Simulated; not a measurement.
An input:

```yaml
crystal:
  lattice:
    - [5.7838872832, 0.0, 0.0]
    - [-2.8919436416, 5.0089933199, 0.0]
    - [0.0, 0.0, 5.2650484062]
  atoms:
    - { symbol: Se, position: [0.1771350053, 0.0, 0.3333333333] }
    - { symbol: Se, position: [0.0, 0.1771350053, 0.6666666667] }
    - { symbol: Se, position: [0.8228649947, 0.8228649947, 0.0] }
hamiltonian:
  xc: blyp
  pseudopotentials:
    kind: paw
    paw:
      Se: "pseudopotentials/Se.paw"
basis:
  ecutwfc: 420
  fft_grid_basis: typed
kpoints:
  mp_grid: { grid: [6, 6, 6], shift: [0, 0, 0] }
magnetization:
  spin_polarized: false
scf:
  occupations: { method: fermi_dirac, width: 0.05 }
output:
  stress: true
```

Terminal output

```
Engine: dft, x86_64-unknown-linux-gnu
Pseudopotentials: kind: paw
Pseudopotential: Se, paw, valence charge 16, recommended cutoff 420 eV (normal) 
Functional definition: BLYP
  parameter beta = 0.0042
  parameter a = 0.04918
  parameter b = 0.132
  parameter c = 0.2533
  parameter d = 0.349
  exchange = b88_x(beta = beta)
  correlation = lyp_c(a = a, b = b, c = c, d = d)
Crystal: 3 atoms, lattice volume = 152.536 Å³
Basis set: ecut = 420 eV, 2957 PW (Γ), exchange–correlation on 80×80×72 points (8 copies of the dense FFT grid, shifted against one another)
Bands: 28, of which v1, the nominal top of the filled ones, is band 24 counted from 1 (23 counted from 0)
Symmetry: 6 space group operations
Space group: P3121 (ITA 152), of the structure as read, at distance tolerance 5.3e-5 Å
k-points: 34 of 216 (time reversal used)
Non-local potential: Se, projectors of the file, l = 0: 2, l = 1: 2, l = 2: 3, l = 3: 1
PAW form: soft (Blöchl's): semilocal exchange-correlation on the pseudo side does not see the compensation charge
PAW frozen core: Se, regenerated for the run's functional, and the local potential with it (the file was generated under x = pbe(κ = 0.804, μ = 0.2195149727645171), c = pbe(β = 0.06672455060314922))
PAW one-centre angular grid: Se, 590 points (default); XC on 64 Gauss nodes
Initial density: superposition of atomic densities (neutral atoms: chi_scale 0, normalization atom), corrected by the library's trained network
Initial wavefunctions: pseudopotential atomic-orbital guess
Functional: x = b88, c = lyp
SCF iter   1: F=—  HF=-16440.483876 eV  |F-HF|=—  |Δ(HF+E_count)|=         —  Δρ=3.40e-3  dr2=1.52e-2  ethr=1.77e-3  ⟨swp⟩=6.2  Hψ=4020  notcnv=0
SCF iter   2: F=—  HF=-16440.480945 eV  |F-HF|=—  |Δ(HF+E_count)|=   2.93e-3  Δρ=1.73e-3  dr2=3.92e-3  ethr=3.17e-5  ⟨swp⟩=2.0  Hψ=1361  notcnv=0
SCF iter   3: F=—  HF=-16440.480241 eV  |F-HF|=—  |Δ(HF+E_count)|=   7.04e-4  Δρ=1.72e-4  dr2=7.43e-5  ethr=8.17e-6  ⟨swp⟩=2.0  Hψ=1386  notcnv=0
SCF iter   4: F=—  HF=-16440.480216 eV  |F-HF|=—  |Δ(HF+E_count)|=   2.49e-5  Δρ=5.30e-5  dr2=7.82e-6  ethr=1.55e-7  ⟨swp⟩=3.0  Hψ=1750  notcnv=0
SCF iter   5: F=—  HF=-16440.480221 eV  |F-HF|=—  |Δ(HF+E_count)|=   4.62e-6  Δρ=1.56e-5  dr2=5.37e-7  ethr=1.63e-8  ⟨swp⟩=2.0  Hψ=1768  notcnv=0
SCF iter   6: F=-16440.480221 eV  HF=-16440.480221 eV  |F-HF|=1.76e-7  |Δ(HF+E_count)|=   2.69e-7  Δρ=6.72e-6  dr2=9.22e-8  ethr=2.08e-10  ⟨swp⟩=4.1  Hψ=3551  notcnv=0
SCF 1 converged in 6 iterations: F = -16440.480221 eV  dr2 = 9.22e-8
SCF converged after 6 iterations
Free energy (F): -16440.480221 eV
Harris-Foulkes:  -16440.480221 eV  (|F-HF|=1.76e-7)
Internal energy: -16440.480221 eV  (E = F + TS)
E sigma→0 (E₀):  -16440.480221 eV
Entropy (-TS):   -0.000000 eV (-0.000 meV/atom)
Fermi energy:    1.534178 eV
--- Per-component energies (eV) ---
  E_band       = -1476.216332
  E_kinetic    = 347.872498
  E_local      = -10217.189136  (includes V_loc(G=0)·N_el)
  E_nonlocal   = -1792.269827
  E_hartree    = 4907.399333
  E_xc         = -304.470897
  E_vxc        = -281.358167  (∫ρ·V_xc dr)
  E_paw        = -5774.963860  (= ΣΔE_a)
  E_vpaw       = 651.914563  (= ΣTr[D̂ρ^β])
  E_aug_tail   = -0.001777  (compensation charges beyond the density's cutoff)
  E_ewald      = -3607.640620
  E_core_change = 0.784066  (= ΣΔE_core)
  E_smearing   = -0.000000  (= −TS)
  E_closure    = 0.000000  (closes the sum)
  Σ components = -16440.480221   (vs F -16440.480221, Δ=0.00e0)
--- Stress (GPa, compression-positive) ---
       -1.638194       0.000000      -0.000000
        0.000000      -1.638194       0.000000
       -0.000000       0.000000      -3.388167
  P = ⅓ Tr σ = -2.2215 GPa (-22.215 kbar)
```

Cost: the BLYP equation of state behind this (3 atoms in its input) needed 9.7 s on one thread (processor not recorded). The program was a development build.
